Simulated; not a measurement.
Si built on the 4H polytype prototype at its r2SCAN geometry, run in a PAW code at 2 levels of theory. Note: simulated data, non-magnetic, for a generated structure that need not be the stable one.

The r2SCAN input:
```yaml
crystal:
  lattice:
    - [3.8401543716, 0.0, 0.0]
    - [-1.9200771858, 3.3256712403, 0.0]
    - [0.0, 0.0, 12.6238085319]
  atoms:
    - { symbol: Si, position: [0.0, 0.0, 0.0005505996] }
    - { symbol: Si, position: [0.3333333333, 0.6666666667, 0.2496671954] }
    - { symbol: Si, position: [0.0, 0.0, 0.5005505996] }
    - { symbol: Si, position: [0.6666666667, 0.3333333333, 0.7496671954] }
    - { symbol: Si, position: [0.0, 0.0, 0.1869494004] }
    - { symbol: Si, position: [0.3333333333, 0.6666666667, 0.4378328046] }
    - { symbol: Si, position: [0.0, 0.0, 0.6869494004] }
    - { symbol: Si, position: [0.6666666667, 0.3333333333, 0.9378328046] }
kpoints:
  mp_grid: { grid: [12, 12, 2] }
  band_path:
    path:
      - [0.0, 0.0, 0.0]
      - [0.5, 0.0, 0.0]
      - [0.3333333333, 0.3333333333, 0.0]
      - [0.0, 0.0, 0.5]
      - [0.5, 0.0, 0.5]
      - [0.3333333333, 0.3333333333, 0.5]
      - [0.0, 0.455729, 0.0]
    npoints: 1
hamiltonian:
  xc: r2scan
scf:
  occupations: { method: fixed }
  n_extra_bands: 6
output:
  forces: true
  stress: true
  eigenvalues: true
```

Main results, then, where recorded, the levels near the gap in eV from the Fermi energy (columns number the bands from 0), one row a point of the path (Γ, M, K, A, L, H, Γ–M (0.91)):
```
Crystal: 8 atoms, lattice volume = 161.220 Å³
Symmetry: 24 space group operations
Space group: P63/mmc (ITA 194)
```
```
Basis set: ecut = 500 eV, 4049 PW (Γ)
Bands: 22, of which v1, the nominal top of the filled ones, is band 16 counted from 1 (15 counted from 0)
k-points: 38 of 288
Free energy (F): -5112.498103 eV
Fermi energy:    6.206688 eV
--- Forces (eV/Å), atoms counted from 1 ---
  atom   1  Si      0.00000      0.00000      0.00136
  atom   2  Si      0.00000      0.00000      0.00230
  atom   3  Si      0.00000      0.00000      0.00136
  atom   4  Si      0.00000      0.00000      0.00230
  atom   5  Si      0.00000      0.00000    -0.00136
  atom   6  Si      0.00000      0.00000    -0.00230
  atom   7  Si      0.00000      0.00000    -0.00136
  atom   8  Si      0.00000      0.00000    -0.00230
--- Stress (GPa, compression-positive) ---
        0.005565       0.000000       0.000000
        0.000000       0.005565       0.000000
        0.000000       0.000000      -0.009568
  P = ⅓ Tr σ = 0.0005 GPa (0.005 kbar)
```
```tsv
band_13	band_14	band_15	band_16	band_17	band_18
-0.174	0.000	0.000	1.605	2.064	2.454
-2.348	-1.803	-1.389	0.766	0.984	1.361
-2.782	-2.782	-1.964	2.038	2.433	2.433
-0.321	-0.321	-0.321	1.760	1.760	2.814
-2.573	-1.763	-1.763	0.963	0.963	2.210
-2.833	-2.499	-2.499	1.479	1.479	3.439
-2.381	-1.816	-1.370	0.757	1.085	1.371
```

r2SCAN gives an indirect gap of 0.76 eV, from Γ to Γ–M (0.91 of the way from Γ); the least direct gap is 1.60 eV at Γ.

PBE0. Against the first input these blocks differ (the band path and keys that only write files left aside):
```yaml
kpoints:
  mp_grid: { grid: [6, 6, 2] }
hamiltonian:
  xc: pbe0
```

```
Basis set: ecut = 420 eV, 3151 PW (Γ)
Bands: 22, of which v1, the nominal top of the filled ones, is band 16 counted from 1 (15 counted from 0)
k-points: 14 of 72
Exchange kernel: α = 0.2500, full range, Wigner–Seitz truncation, v(0) = 17606.7870 eV·Å³, q-mesh 6×6×2
hybrid outer 1: dexx = +2.894e-2 eV, tail = 3.74e-5 eV
hybrid outer 2: dexx = +5.247e-6 eV, tail = 6.71e-9 eV, Δε = 2.25e-3 eV, ΔF = 1.25e-3 eV/Å
Free energy (F): -5091.641220 eV
Fermi energy:    5.622554 eV
--- Forces (eV/Å), atoms counted from 1 ---
  atom   1  Si      0.00000      0.00000    -0.01800
  atom   2  Si      0.00000      0.00000      0.00047
  atom   3  Si      0.00000      0.00000    -0.01800
  atom   4  Si      0.00000      0.00000      0.00047
  atom   5  Si      0.00000      0.00000      0.01800
  atom   6  Si      0.00000      0.00000    -0.00047
  atom   7  Si      0.00000      0.00000      0.01800
  atom   8  Si      0.00000      0.00000    -0.00047
--- Stress (GPa, compression-positive) ---
       -0.275181       0.000000       0.000000
        0.000000      -0.275181       0.000000
        0.000000       0.000000      -0.569283
  P = ⅓ Tr σ = -0.3732 GPa (-3.732 kbar)
```
```tsv
band_13	band_14	band_15	band_16	band_17	band_18
-0.159	0.000	0.000	2.603	3.104	3.513
-2.458	-1.874	-1.456	1.789	2.001	2.361
-2.913	-2.913	-2.046	3.103	3.516	3.516
-0.325	-0.325	-0.325	2.770	2.770	3.972
-2.689	-1.847	-1.847	1.995	1.995	3.280
-2.980	-2.621	-2.621	2.527	2.527	4.573
-2.493	-1.885	-1.435	1.777	2.108	2.377
```

PBE0 gives an indirect gap of 1.78 eV, from Γ to Γ–M (0.91 of the way from Γ); the least direct gap is 2.60 eV at Γ. The mean pressure at these positions is -0.4 GPa, compression counted positive. (The program warns that its thresholds are loose for a hybrid's stress.)

The hybrids run on coarser meshes, which limits their stresses and small splittings of levels.

Totals of different functionals can't be compared.

The meshes of the hybrids are coarse, so their gaps aren't converged to the digits shown.

Wall time of the runs with 8 atoms in the input: PBE band structure, 6.2 s on 2 threads; r2SCAN single point, 7.7 s on 2 threads; PBE relaxation, 21 s on 2 threads; r2SCAN relaxation, 28 s on 2 threads; PBE0 single point, 70 s on one NVIDIA H100 GPU, with 2 threads. They ran on 2 threads of AMD EPYC 7R13 (Zen 3), plus one NVIDIA H100 GPU for one of the runs. The times give a sense of scale, and aren't a controlled comparison. The hosts were shared, so the times are rough. The program was a development build.
